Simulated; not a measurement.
**CoP in the rocksalt structure**

Computed with an electronic-structure code (plane waves, PAW, 420 eV cutoff): PBE, scalar-relativistic, collinear spin, Γ-centred 12×12×12 mesh, 0.05 eV Gaussian smearing. The datasets are the program's generated set soft_2.

```yaml
crystal:
  lattice:
    - [0.00000, 2.31001, 2.31001]
    - [2.31001, 0.00000, 2.31001]
    - [2.31001, 2.31001, 0.00000]
  atoms:
    - { symbol: Co, position: [0.50000, 0.50000, 0.50000] }
    - { symbol: P, position: [0.00000, 0.00000, 0.00000] }
```

This is a trial structure; measured cells of the compound in the Crystallography Open Database are in space group Pnma.

Magnetic state: non-magnetic, site spin moments none.

The run above is the reference. The same cell was run again with other input settings; several of them aren't fit for production, so the rows show the settings' effect and aren't properties of the material.

```tsv
keys changed	outcome	ΔE (meV/atom)	P (GPa)	gap on the mesh (eV)	cell moment (μB)	largest force component (eV/Å)	SCF iterations	rough core-seconds	new warnings
none (reference)	converged	0.0	0.0	metal	0.00	0.000	–	–	–
scf.algorithm: "density_mixing"; scf.mixing.algorithm: "msr1"; scf.mixing.beta: 0.3; scf.mixing.ndim: 4; hamiltonian.hubbard: {"sites": [{"species": "Co", "l": "d", "u_eff": 1.0}], "double_counting": "fll"}	converged	–	-0.3	metal	0.00	0.000	23	11	filled band counts differ across k points
scf.occupations.width: 0.05 → 0.15	converged	0.5	0.2	metal	0.00	0.000	16	8	–
scf.mixing.algorithm: "broyden"; scf.mixing.beta: 0.2; scf.mixing.ndim: 4	converged	0.0	0.0	metal	0.00	0.000	35	15	stability check not made
accuracy: "low"	converged	0.0	0.0	metal	0.00	0.000	14	7	–
```

These changes also left energy (to 0.1 meV/atom), pressure, gap, moment and forces as in the reference: accuracy: "high".

ΔE is the energy with the smearing extrapolated to zero. It is left out where the change alters the Hamiltonian or the spin treatment. The varied runs start from atomic densities (corrected by the program's trained start where that serves), with the default search for lower states unless a row changes it.

What happens with these changes: scf.occupations.width: 0.05 → null; scf.occupations.method: "gaussian" → "tetrahedron_uncorrected"?

outcome converged, ΔE (meV/atom) 16.5, P (GPa) 0.4, gap on the mesh (eV) metal, cell moment (μB) 0.00, largest force component (eV/Å) 0.000, SCF iterations 22, rough core-seconds 12, new warnings band table not solved further.

2 further runs (cut off, refused for memory, with changed atoms or starts, or in doubt) are left out.

Hardware for the timed runs behind this: 2 threads of Arm Neoverse V1. The hosts were shared with other jobs. The program was a development build.
